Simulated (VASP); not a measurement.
# BN: change of the density on joining parts

BN, F-43m (no. 216), 2 atoms in the cell. PBE, change of the density when parts are joined; PAW potentials N, B (PBE set).

Parts: the N atoms and the rest.

## Input

INCAR.step1:
```
SYSTEM = BN
  PREC = Accurate
  ENCUT = 700
  EDIFF = 1E-6
  ISMEAR = 0
  SIGMA = 0.02
  LASPH = .True.
  LREAL = .False.
  ALGO = Normal
  NELM = 120
  LWAVE = .False.
  LCHARG = .True.
  NBANDS = 11
  KPAR = 2
  GGA = PE
```

INCAR.step2, as INCAR.step1 but for:
```
- SIGMA = 0.02
- NBANDS = 11
+ SIGMA = 0.05
```

KPOINTS:
```
Automatic mesh
0
Gamma
  13 13 13
  0 0 0
```

POSCAR.step1:
```
BN
1.0
    0.0000000000      1.8130010000      1.8130010000
    1.8130010000      0.0000000000      1.8130010000
    1.8130010000      1.8130010000      0.0000000000
N B
1 1
Direct
    0.2500000000      0.2500000000      0.2500000000
    0.0000000000      0.0000000000      0.0000000000
```

POSCAR.step2:
```
N
1.0
    0.0000000000      1.8130010000      1.8130010000
    1.8130010000      0.0000000000      1.8130010000
    1.8130010000      1.8130010000      0.0000000000
N
1
Direct
    0.2500000000      0.2500000000      0.2500000000
```

POSCAR.step3:
```
B
1.0
    0.0000000000      1.8130010000      1.8130010000
    1.8130010000      0.0000000000      1.8130010000
    1.8130010000      1.8130010000      0.0000000000
B
1
Direct
    0.0000000000      0.0000000000      0.0000000000
```

Commands (each step's output is kept before the next begins):
```
cat potpaw_PBE.64/N/POTCAR potpaw_PBE.64/B/POTCAR > POTCAR
cp INCAR.step1 INCAR
cp POSCAR.step1 POSCAR
mpirun -np 2 vasp_std > vasp.out
cat potpaw_PBE.64/N/POTCAR > POTCAR
rm WAVECAR CHGCAR CHG
cp INCAR.step2 INCAR
cp POSCAR.step2 POSCAR
mpirun -np 2 vasp_std > vasp.out
cat potpaw_PBE.64/B/POTCAR > POTCAR
rm WAVECAR CHGCAR CHG
cp POSCAR.step3 POSCAR
mpirun -np 2 vasp_std > vasp.out
```

## Result

- Electrons moved (per cell): 0.562
- Energy of the whole less its parts (eV per cell): -10.347

Change of the density midway between the nearest atoms of each pair of elements:

| Atoms | Distance (Å) | Change (e/Å³) |
|---|---|---|
| N-B | 1.57 | +0.4098 |
| N-N | 2.56 | -0.0537 |
| B-B | 2.56 | -0.0032 |

Electrons gained in each nearest-atom cell:

| Atom | Electrons |
|---|---|
| N1 | +0.150 |
| B2 | -0.150 |

Limits: the parts are computed at the places that they have in the crystal, without relaxing.

VASP 6.6.1 took 11 s on 2 cores (Intel Xeon Platinum 8488C (Sapphire Rapids)), a shared host.
